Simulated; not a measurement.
**GaP (rocksalt type): a single-point run**

The task is a single-point run on GaP (rocksalt type). The structure is shown as the input types it.

Method: Kohn-Sham DFT, with the functional, basis and potentials that each input names (as first typed).

1 further run of the same task is left out (set aside as unsound or not needed).

**1. The structure to begin with**

Symmetry: Immm, No. 71, orthorhombic system. The conventional cell has a = 3.613 Å, b = 3.686 Å, c = 5.161 Å, α = 90.00°, β = 90.00°, γ = 90.00°. Ga (site symmetry mmm) is surrounded by 6 P at 2.58 Å. P (site symmetry mmm) is surrounded by 6 Ga at 2.58 Å.

As a file:

```cif
data_structure
_symmetry_space_group_name_H-M 'Immm'
_symmetry_Int_Tables_number 71
_cell_length_a 3.6128
_cell_length_b 3.6858
_cell_length_c 5.1609
_cell_angle_alpha 90.000
_cell_angle_beta 90.000
_cell_angle_gamma 90.000
_cell_volume 68.72
loop_
_atom_site_label
_atom_site_type_symbol
_atom_site_symmetry_multiplicity
_atom_site_Wyckoff_symbol
_atom_site_fract_x
_atom_site_fract_y
_atom_site_fract_z
_atom_site_occupancy
Ga1 Ga 2 a 0.00000 0.00000 0.00000 1
P1 P 2 c 0.00000 0.00000 0.50000 1
```

**2. The calculation**

Contents of input.yaml:

```yaml
crystal:
  lattice:
    - [-0.0258046764, 2.5804676421, 2.5804676421]
    - [2.5804676421, -0.0258046764, 2.5804676421]
    - [2.5546629657, 2.5546629657, 0.0]
  atoms:
    - { symbol: Ga, position: [0.0, 0.0, 0.0] }
    - { symbol: P, position: [0.5, 0.5, 0.5] }
kpoints:
  mp_grid: { grid: [12, 12, 12] }
scf:
  occupations: { method: fermi_dirac, width: 0.05 }
  max_iter: 75
hamiltonian:
  xc: pbe
  pseudopotentials: { kind: all_electron, lapw: { basis_error: 0.001 } }
  hubbard: { sites: [{ species: Ga, l: p, u_eff: 40.0 }] }
output:
  forces: true
  stress: true
  eigenvalues: true
```

Launch:

```console
> dft run input.yaml --threads 1 --pin off --max-ram 2048MiB --backend cpu --events-out ev --progress --plain --runs-dir out
```

The log of the run:

```text
Ga: projections on atomic orbitals take those of the free atom 1s2 2s2 2p6 3s2 3p6 3d10 4s2 4p1, of charge +0.00 (hamiltonian.pseudopotentials.projection_atoms)
P: projections on atomic orbitals take those of the free atom 1s2 2s2 2p6 3s2 3p3, of charge +0.00 (hamiltonian.pseudopotentials.projection_atoms)
LAPW: plane waves up to 7.568 Å⁻¹, error target 1.0e-3 eV per atom; small_component_spin mean_spin; P in spheres of 1.149 Å, 13 of its electrons in bands, Dirac shells []; Ga in spheres of 1.432 Å, 21 of its electrons in bands, Dirac shells []
Engine: dft
Pseudopotentials: kind: all_electron
Pseudopotential: Ga, LAPW, valence charge 21, Koelling and Harmon's equation, gaussian nucleus
Pseudopotential: P, LAPW, valence charge 13, Koelling and Harmon's equation, gaussian nucleus
Functional definition: PBE
  parameter kappa = 0.804
  parameter beta = 0.06672455060314922
  exchange = pbe_x(kappa = kappa, mu = beta*pi^2/3)
  correlation = pbe_c(beta = beta)
Crystal: 2 atoms, lattice volume = 34.362 Å³
Basis set: ecut = 218.19352578013485 eV, 259 PW (Γ), exchange–correlation at level 2
Bands: 21, of which v1, the nominal top of the filled ones, is band 17 counted from 1 (16 counted from 0)
Symmetry: 8 space group operations
Space group: Immm (ITA 71), of the structure as read, at distance tolerance 3.3e-5 Å
k-points: 280 of 1728
Non-local potential: Ga, projectors of the file, none
Non-local potential: P, projectors of the file, none
Initial density: superposition of atomic densities (chi_scale 0.1, normalization cell, long waves kept (reshape's long-wave potential 0.00 eV rms))
Initial wavefunctions: plane waves of lowest kinetic energy (no species holds an atomic orbital)
Functional: x = pbe(κ = 0.804, μ = 0.2195149727645171), c = pbe(β = 0.06672455060314922)
iter 1 solved again at ethr=1.50e-2 eV; its pass at ethr=1.00e-1 eV (dr2=5.10e0 eV) is discarded
SCF iter   1: F=—  HF=-62193.671448 eV  |F-HF|=—  |Δ(HF+E_count)|=         —  Δρ=9.23e-2  dr2=5.10e0  ethr=1.50e-2  ⟨swp⟩=2.0  Hψ=39515  notcnv=0
preconditioner: auto → Kerker (q_TF=auto, 2.723 Å⁻¹)  [metal: Δε(μ)=0.030 eV  Ē_g=17.301 eV  σ=0.050 eV  W_gap=0.15  n_scr=14 (ndim 8)  ℏωp=26.9 eV  f_vac=0.000  D(μ)=0.56/eV (n_scr^D=0)]
SCF iter   2: F=—  HF=-62192.460324 eV  |F-HF|=—  |Δ(HF+E_count)|=    1.21e0  Δρ=5.92e-2  dr2=2.20e0  ethr=1.50e-2  ⟨swp⟩=2.7  Hψ=17480  notcnv=0
SCF iter   3: F=—  HF=-62192.073774 eV  |F-HF|=—  |Δ(HF+E_count)|=   3.87e-1  Δρ=2.88e-2  dr2=5.46e-1  ethr=6.48e-3  ⟨swp⟩=2.9  Hψ=18532  notcnv=0  defer=2
SCF iter   4: F=—  HF=-62191.924676 eV  |F-HF|=—  |Δ(HF+E_count)|=   1.49e-1  Δρ=1.54e-2  dr2=1.52e-1  ethr=1.61e-3  ⟨swp⟩=2.2  Hψ=18251  notcnv=0  defer=1
iter 5 solved again at ethr=2.03e-5 eV; its pass at ethr=4.47e-4 eV (dr2=6.91e-3 eV) is discarded
SCF iter   5: F=—  HF=-62191.907945 eV  |F-HF|=—  |Δ(HF+E_count)|=         —  Δρ=3.79e-3  dr2=6.92e-3  ethr=2.03e-5  ⟨swp⟩=2.0  Hψ=32372  notcnv=0  defer=1
the basis was enlarged: its passes take 4.8 MiB over the memory plan, 1 of 1 planned eigensolver slots
SCF iter   6: F=—  HF=-62191.914389 eV  |F-HF|=—  |Δ(HF+E_count)|=   6.44e-3  Δρ=9.55e-4  dr2=3.08e-4  ethr=2.03e-5  ⟨swp⟩=3.0  Hψ=18726  notcnv=0
SCF iter   7: F=—  HF=-62191.915071 eV  |F-HF|=—  |Δ(HF+E_count)|=   6.82e-4  Δρ=2.66e-4  dr2=2.40e-5  ethr=9.05e-7  ⟨swp⟩=3.0  Hψ=18684  notcnv=0
SCF iter   8: F=—  HF=-62191.915122 eV  |F-HF|=—  |Δ(HF+E_count)|=   5.14e-5  Δρ=6.17e-5  dr2=1.17e-6  ethr=7.05e-8  ⟨swp⟩=3.0  Hψ=18257  notcnv=0
SCF iter   9: F=-62191.915125 eV  HF=-62191.915125 eV  |F-HF|=5.34e-9  |Δ(HF+E_count)|=   2.49e-6  Δρ=9.74e-6  dr2=4.22e-8  ethr=3.43e-9  ⟨swp⟩=3.0  Hψ=18265  notcnv=0
SCF 1 converged in 9 iterations: F = -62191.915125 eV  dr2 = 4.22e-8
SCF converged after 9 iterations
Free energy (F): -62191.915125 eV
Harris-Foulkes:  -62191.915125 eV  (|F-HF|=5.34e-9)
Internal energy: -62191.909285 eV  (E = F + TS)
E sigma→0 (E₀):  -62191.912205 eV
Entropy (-TS):   -0.005840 eV (-2.920 meV/atom)
Fermi energy:    13.649651 eV
--- Per-component energies (eV) ---
  E_band       = -1666.387472
  E_kinetic    = 63321.428719
  E_xc         = -2696.635137
  E_hubbard    = 8.095151  (on-site DFT+U / exact-exchange correction)
  E_vhub       = 7.453055  (the Hubbard potential's part of the band-sum identity)
  E_electrostatic = -122824.798019  (all electrons and nuclei)
  E_smearing   = -0.005840  (= −TS)
  E_closure    = 0.000000  (closes the sum)
  E_atoms      = -62200.568823  (free atoms, spherical and without spin; not in F)
  Σ components = -62191.915125   (vs F -62191.915125, Δ=0.00e0)
  Basis errors (estimates in eV, not in F): energy 3.9e-4 per atom: plane waves 3.6e-4 (1.9e-4 summed), levels above the bands 5.8e-72, relativity 1.1e-8, radial functions 3.5e-5, core shells 2.3e-12; eigenvalues (radial functions only) 2.8e-6; not estimated: angular momenta, meshes, grids; target (lapw.basis_error) 1.0e-3; muffin-tin radii P 1.149 Å, Ga 1.432 Å
--- Forces (eV/Å), atoms counted from 1 ---
  atom   1  Ga     0.00000000     0.00000000    -0.00000000
  atom   2  P      0.00000000     0.00000000     0.00000000
  max |Σ_I F_I| component: 9.86e-32 eV/Å
--- Stress (GPa, compression-positive) ---
       61.769671      -0.557654      -0.000000
       -0.557654      61.769671      -0.000000
       -0.000000      -0.000000      61.740625
  P = ⅓ Tr σ = 61.7600 GPa (617.600 kbar)
--- Band table (eV; the first three rows and the last of 280) ---
  k-point 0: bands = ["-150.9862", "-134.0859", "-101.3998", "-101.3987", "-101.3977", "-84.8224", "-84.8184", "-84.8146", "-5.1857", "-5.1843", "-5.1804", "-5.1718", "-5.1688", "-1.2751", "13.4420", "13.9532", "14.0481", "14.1523", "18.4102", "18.5963", "18.7619"]
  k-point 1: bands = ["-150.9253", "-134.0179", "-101.4008", "-101.3990", "-101.3979", "-84.8267", "-84.8195", "-84.8149", "-5.1846", "-5.1821", "-5.1789", "-5.1722", "-5.1704", "-0.1412", "12.2321", "13.8242", "13.9515", "15.0687", "18.6450", "18.6862", "18.8980"]
  k-point 2: bands = ["-150.8541", "-133.9661", "-101.4019", "-101.3996", "-101.3985", "-84.8305", "-84.8205", "-84.8158", "-5.1854", "-5.1815", "-5.1760", "-5.1724", "-5.1666", "1.4670", "10.7066", "13.5271", "13.6469", "15.8190", "19.0175", "19.3213", "19.5884"]
  k-point 279: bands = ["-150.9862", "-134.0859", "-101.3944", "-101.3919", "-101.3811", "-84.8280", "-84.8266", "-84.8203", "-5.2743", "-5.2094", "-5.1487", "-5.1307", "-5.1235", "3.0570", "7.9658", "11.4541", "12.7731", "13.0115", "14.8492", "24.5706", "27.1335"]
Occupation matrices written to <dir>
```

It took 73 s on 1 thread, shared host.

**3. A second look at the input**

The run converged and reported no error, with warnings (filled band counts differ across k points). It gives a pressure of 62 GPa, which is large; a structure far from rest gives such values too, whatever the setting.

In the input, hamiltonian.hubbard.sites is [{species: Ga, l: p, u_eff: 40.0}]. A U of this value distorts the shell's occupations and the levels near the Fermi energy.

The test: delete hamiltonian.hubbard.sites.

**4. Second run, to compare**

Level of this run: DFT, PBE, all-electron LAPW, scalar-relativistic.

Besides the cure, the input differs in scf.max_iter.

input.yaml: that of step 2 with these lines changed.

```diff
@@ -12,3 +12,2 @@
   occupations: { method: fermi_dirac, width: 0.05 }
-  max_iter: 75
 hamiltonian:
@@ -16,3 +15,2 @@
   pseudopotentials: { kind: all_electron, lapw: { basis_error: 0.001 } }
-  hubbard: { sites: [{ species: Ga, l: p, u_eff: 40.0 }] }
 output:
```

Launch:

```console
> dft run input.yaml --threads 1 --pin off --max-ram 2048MiB --backend cpu --events-out ev --progress --plain --runs-dir out
```

Excerpt of the output:

```text
[...]
Basis set: ecut = 218.19352578013485 eV, 259 PW (Γ), exchange–correlation at level 2
[...]
k-points: 280 of 1728
[...]
SCF iter   1: F=—  HF=-62209.030877 eV  |F-HF|=—  |Δ(HF+E_count)|=         —  Δρ=2.66e-2  dr2=3.75e-1  ethr=1.10e-3  ⟨swp⟩=2.1  Hψ=38928  notcnv=0
preconditioner: auto → Kerker (q_TF=auto, 2.723 Å⁻¹)  [metal: Δε(μ)=0.005 eV  Ē_g=14.885 eV  σ=0.050 eV  W_gap=0.03  n_scr=14 (ndim 8)  ℏωp=26.9 eV  f_vac=0.000  D(μ)=1.21/eV (n_scr^D=14)]
SCF iter   2: F=—  HF=-62208.879672 eV  |F-HF|=—  |Δ(HF+E_count)|=   1.51e-1  Δρ=1.22e-2  dr2=6.74e-2  ethr=1.10e-3  ⟨swp⟩=2.0  Hψ=17567  notcnv=0
[...]
SCF iter   8: F=—  HF=-62208.865865 eV  |F-HF|=—  |Δ(HF+E_count)|=   2.74e-6  Δρ=2.02e-5  dr2=2.18e-7  ethr=6.32e-9  ⟨swp⟩=3.0  Hψ=17670  notcnv=0
SCF iter   9: F=-62208.865865 eV  HF=-62208.865865 eV  |F-HF|=9.05e-9  |Δ(HF+E_count)|=   3.17e-9  Δρ=7.76e-6  dr2=2.92e-8  ethr=6.41e-10  ⟨swp⟩=2.5  Hψ=16675  notcnv=0
[...]
SCF converged after 9 iterations
Free energy (F): -62208.865865 eV
[...]
E sigma→0 (E₀):  -62208.860643 eV
[...]
Fermi energy:    10.926178 eV
[...]
  P = ⅓ Tr σ = 0.0109 GPa (0.109 kbar)
[...]
```

It took 51 s on 1 thread, shared host.

```
       run     ending                                        energy change  pressure (GPa)  gap (eV)  force (eV/Å)  cycles  time
 first try  converged  +8.48 eV/atom (U changed: no physical gain or loss)            61.8      0.00          0.00       9  73 s
second try  converged                                                    0             0.0      0.00          0.00       9  51 s
```

**5. Results**

| quantity | value |
| --- | --- |
| first try | converged, 9 SCF cycles |
| fault in the input | unphysical U |
| second try | converged, 9 SCF cycles |
| total energy | -62208.8659 eV |
| pressure | 0.01 GPa |
| gap on the mesh | none (metal on this mesh) |
| largest force | 0.000 eV/Å |

In words: Both runs converge, but their results differ; on mending, the pressure goes from 61.8 to 0.0 GPa. Only the second answers the question as it was meant.
